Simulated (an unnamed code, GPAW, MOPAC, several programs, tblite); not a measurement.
SnSSe (Janus 1T monolayer) from semi-empirical methods to plane-wave DFT

A free-standing Janus 1T monolayer of SnSSe, relaxed with r2SCAN in the unnamed code, was computed with several methods. The sheet's in-plane cell has a = 3.754 Å, b = 3.754 Å (γ = 120.0°), and its outermost atoms lie 3.03 Å apart along the normal. Around Sn lie 3 S at 2.60 Å and 3 Se at 2.69 Å; around S lie 3 Sn at 2.60 Å; around Se lie 3 Sn at 2.69 Å. (Calculated; spin-unpolarised; the phase may be known or hypothetical.)

```
CELL_PARAMETERS angstrom
3.75362 0.00000 0.00000
-1.87681 3.25073 0.00000
0.00000 0.00000 29.87648
ATOMIC_POSITIONS crystal
Sn 0.00000 0.00000 0.30294
S 0.33333 0.66667 0.35117
Se 0.66667 0.33333 0.24961
```
Two periodic directions, a and b.

Gaps and times are for a single point on this cell. Times are rough, from shared hosts (Arm Neoverse V1), and each method has its own mesh and cell size. PM6 (MOPAC), PM7 (MOPAC), GFN1-xTB (tblite), GFN2-xTB (tblite) treat a cluster of cells at its zone centre, which samples few k points: where these miss a band edge, the gap comes out too large for that reason alone. Gaps from k meshes are read at a limited set of points (mesh, symmetry points, PBE's band edges), so each method's own least gap may be somewhat smaller. xTB and the PM methods were fitted mostly to molecules, and can miss a solid's gap by electronvolts. Minimal bases can be far off for gaps. GLLB-SC's gap includes the derivative discontinuity. d marks a direct gap, i an indirect one (no mark: not told apart).

```tsv
method	kind	gap (eV)	atoms computed	processor time
PM6 (MOPAC)	semi-empirical	5.25	27	-
PM7 (MOPAC)	semi-empirical	5.09	27	-
GFN1-xTB (tblite)	tight binding	1.48	27	-
GFN2-xTB (tblite)	tight binding	0.71	27	-
PBE/single zeta (GPAW)	small basis	1.46 i	3	-
light PBE (260 eV and a coarse mesh)	light plane-wave	1.03 i	3	5.9 s
PBE	semilocal	1.04 i	3	23 s
r2SCAN	semilocal	1.34 i	3	52 s
GLLB-SC (GPAW)	model potential	1.92	3	-
```

Against r2SCAN (1.34 eV) and with closed or daggered gaps left aside, the nearest gap at the points sampled is that of PBE/single zeta (GPAW) (+0.12 eV) and the farthest that of PM6 (MOPAC) (+3.91 eV). r2SCAN is only a yardstick of convenience: semilocal gaps usually lie below measured ones, which GLLB-SC and hybrids aim to mend.

Spin-orbit coupling is left out, which matters wherever the heavy atoms make up the band edges.
